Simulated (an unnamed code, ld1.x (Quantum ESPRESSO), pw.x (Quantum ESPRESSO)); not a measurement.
From atom to crystal: TM potential for lithium (Li)

lithium, norm-conserving Troullier–Martins (Kleinman–Bylander form), made with ld1.x (Quantum ESPRESSO) 7.5 (PBE, scalar-relativistic). Core [He], reference 2s1 2p0. Waves: 2s (bound): rc 3.20 bohr; 2p (bound, empty): rc 4.20 bohr; 3d channel at 0.21 Ry: rc 4.40 bohr. Local part: the d channel. Core correction: none.

Crystal test: fcc Li in pw.x 7.5, no spin, 13³ k-points, Fermi–Dirac smearing 0.01 Ry, cutoffs 35/140 Ry. The reference is all-electron LAPW (unnamed code) with the same functional, mesh and smearing; V0 and B0 come from Birch–Murnaghan fits to the pressures at five volumes. Errors are pseudo minus all-electron; Δ is the rms difference of the E(V) curves that follow from these fits, minima aligned, over ±6 % about the mean V0. Mesh and smearing are coarse, so the numbers serve the comparison and aren't converged zero-temperature values; the lattice is a test structure that the element need not adopt.

```csv
V (Å³/atom),P all-electron (GPa),P pseudo (GPa)
19.331,0.71,-0.46
19.839,0.31,-0.74
20.348,-0.05,-1.00
20.857,-0.37,-1.24
21.365,-0.66,-1.44
```

All-electron: a0 = 4.329 Å (V0 = 20.28 Å³/atom), B0 = 13.7 GPa.

Pseudopotential: mean pressure error (GPa): -0.97. The pressure does not cross zero within the volumes sampled, so no fit is given. The largest radius (4.40 bohr) exceeds half the bond length (2.90 bohr), so the spheres overlap, which is one possible source of error among others. This is a poor potential for the solid.

Question: At the middle volume, how do free energy and pressure move when the wave cutoff is lowered (ecutrho kept at four times it)?

Answer:

```csv
cutoff (Ry),shift of F (meV/atom),shift of P (GPa)
16,+0.1,+0.00
21,+0.1,-0.00
28,+0.0,+0.00
```

The run at the middle volume (84 k-points, 8 iterations) took about 3.2 s on one core of a shared host (Neoverse-V2, 96 threads, 742 GiB, load 45).
